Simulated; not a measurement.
## An O vacancy in cubic perovskite SrTiO3, 39 atoms, charge +2

All numbers come from an electronic-structure code (PAW, plane waves, no spin–orbit coupling) at the single k point (¼, ¼, ¼) without its symmetry partners. The atoms were relaxed with PBEsol in a fixed cell; other functionals are single points on those atoms unless said otherwise. The valence top and gap of the host come from its small cell on a dense mesh, with the band extrema sought between the mesh points, lined up by the mean potential, PBEsol gap 1.85 eV, HSE06 gap 3.37 eV. The charge correction uses an assumed dielectric constant of 300.

Relaxed structure:

```xyz
39
Lattice="7.7828 0.0000 0.0000 0.0000 7.7828 0.0000 0.0000 0.0000 7.7828" Properties=species:S:1:pos:R:3 pbc="T T T"
Sr    7.7111    7.7107    7.7792
Sr    7.7155    7.7150    3.8702
Sr    7.7158    3.9559    7.7798
Sr    7.7140    3.9578    3.8885
Sr    3.9572    7.7140    7.7797
Sr    3.9577    7.7142    3.8884
Sr    3.9617    3.9607    7.7802
Sr    3.9572    3.9566    3.9069
Ti    1.9347    1.9317    1.8160
Ti    1.9579    1.9547    5.9623
Ti    1.9422    5.8069    1.9700
Ti    1.9457    5.8629    5.8011
Ti    5.8087    1.9425    1.9737
Ti    5.8648    1.9460    5.8048
Ti    5.8291    5.8296    1.9396
Ti    5.8416    5.8419    5.8373
O     1.9519    1.9400    7.7806
O     1.9444    5.8390    0.0002
O     1.9484    5.8337    3.8907
O     5.8330    1.9460    7.7799
O     5.8407    1.9428    3.8886
O     5.8395    5.8343    7.7808
O     5.8358    5.8369    3.8894
O     0.0681    1.9665    2.0956
O     0.0380    1.9252    5.6995
O     0.0106    5.8460    1.9334
O     7.7795    5.8273    5.8494
O     3.8530    1.9634    2.0857
O     3.8226    1.9263    5.6724
O     3.8952    5.8477    1.9271
O     3.8810    5.8253    5.8516
O     1.9645    0.0679    2.1057
O     1.9273    0.0375    5.6945
O     1.9652    3.8525    2.0808
O     1.9240    3.8223    5.6823
O     5.8481    0.0094    1.9281
O     5.8255    7.7784    5.8515
O     5.8461    3.8939    1.9292
O     5.8274    3.8801    5.8464
```

Chemical potentials μ are those of reference phases of the elements at zero temperature by the same functional (the usual solids, diamond for C, grey Sn, and the molecules H2, N2, O2, F2, Cl2, Br2 and S8).

| functional | E(defect) − E(host) − Σ nμ + q·E_VBM (eV) | monopole (eV) | alignment (eV) | formation energy at E_F = VBM (eV) | moment (μB) | wall time, shared host |
| --- | --- | --- | --- | --- | --- | --- |
| PBEsol | 1.31 | 0.03 | -0.77 | 0.57 | 0 (no spin) | 35 s on 8 threads of Neoverse-V2 (relaxation) |
| HSE06 | -0.58 | 0.03 | -0.75 | -1.30 | 0 (no spin) | 79 s on 8 threads of Neoverse-V2 |

Task: How does the monopole term follow by hand for this cubic cell?

Result: q²·α·e²/(4πε₀)/(2εL) with the Madelung constant α = 2.837 and e²/4πε₀ = 14.40 eV·Å: 4 × 2.837 × 14.40 / (2 × 300 × 7.783) = 0.03 eV.

HSE06 one-electron levels near the gap (the ten most localised at most), from the host's valence top, not corrected for the charge's images:

```csv
level (eV),spin,filling,atoms sharing it,element of the atom with most weight
-0.17,both,2.00,14.1,spread
-0.16,both,2.00,22.0,spread
-0.07,both,2.00,17.0,spread
-0.02,both,2.00,22.3,spread
```

All elements are taken at their own reference at once; growth conditions shift these energies, within the limits that competing phases set.

The ideal cubic host may itself distort, and that gain is in these energies.

One k point and a cell of this size can leave errors of several tenths of an eV in such numbers.

The doubly charged vacancy opens outward on its cation side: the two Ti atoms facing the missing O move apart, the nearest Sr atoms also retreat, and the neighbouring O atoms lean in. This is the electrostatic response expected of a site that has lost an anion and carries a net positive charge, with no electrons left to bind the two Ti atoms through their 3d orbitals.

The formation energy at the valence top falls from 0.57 eV in PBEsol to -1.30 eV in HSE06, probably in large part because exact exchange lowers the O 2p valence edge, which enters twice for this charge. The HSE06 value suggests that vacancies would compensate holes in acceptor-doped material, though PBEsol does not give the same sign. Since the O reference is molecular O2, reducing conditions would favour the vacancy further. Without the neutral and singly charged states, the results do not establish whether the vacancy is a shallow or a deep donor.
